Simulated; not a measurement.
Method: DFT PBE, scalar-relativistic, plane waves, PAW. Settings: cutoff 420 eV, Γ-centred meshes spaced at most about 0.3 Å⁻¹, and about 0.25 Å⁻¹ or finer for metals (2π included), Gaussian smearing. No spin polarisation.

Temperature and zero-point effects are left out.

Two relaxed structures of As3Se:

A.

```
As Se
1.0
     5.76100    0.00000    0.00000
     0.00000    3.82685    0.00000
    -0.70526    0.00000    8.45145
As Se
6 2
Direct
  0.52663 0.25000 0.09998
  0.47337 0.75000 0.90002
  0.89509 0.25000 0.66404
  0.10491 0.75000 0.33596
  0.96744 0.25000 0.11393
  0.03256 0.75000 0.88607
  0.26476 0.25000 0.56439
  0.73524 0.75000 0.43561
```

B.

```
As Se
1.0
     3.79954    0.00000    0.00000
     0.00000    5.54996    0.00000
     0.00000    0.00000    4.15193
As Se
3 1
Cartesian
  1.8998 2.7750 2.5870
  0.0000 2.7750 0.9194
  1.8998 0.0000 2.7799
  0.0000 0.0000 0.6889
```

Question: Which is lower in energy, and by how much?

Answer: A is lower, by 54 meV/atom. A has space group P2_1/m (No. 11), 23.3 Å³/atom and no gap on its mesh; B has space group Pmm2 (No. 25), 21.9 Å³/atom and no gap. Counting As atoms around Se (those within 1.25 times the shortest such distance or 1.15 times the sum of covalent radii; a plus sign parts nearer from farther groups), A has Se 1+2 and B has Se 6. A and B both hold As–As chains. The lower one is the more open, so pressure narrows the difference. Even the lower one lies +0.04 eV/atom against the reference forms of the elements (uncorrected), so neither is stable at this level. In A, As on its first site has 3 As at 2.53–2.56 Å; around As on its second site lie 1 Se at 2.36 Å, 2 As at 2.75 Å and 2 Se at 2.82 Å; around Se lie 1 As at 2.36 Å and 2 As at 2.82 Å; 1 more site not described. In B, As on its first site has 2 As at 2.53 Å, 2 As at 2.78 Å and 2 As at 3.13 Å; around As on its second site lie 2 As at 2.53 Å, 2 Se at 2.78 Å and 2 As at 3.13 Å; around Se lie 6 As at 2.78–2.83 Å; 1 more site not described. Both come from invented guesses.

In Pmm2 an odd number of electrons in the primitive cell allows no gap without spin; a larger cell or a magnetic state could open one. Cells relaxed within their symmetry can be saddle points.
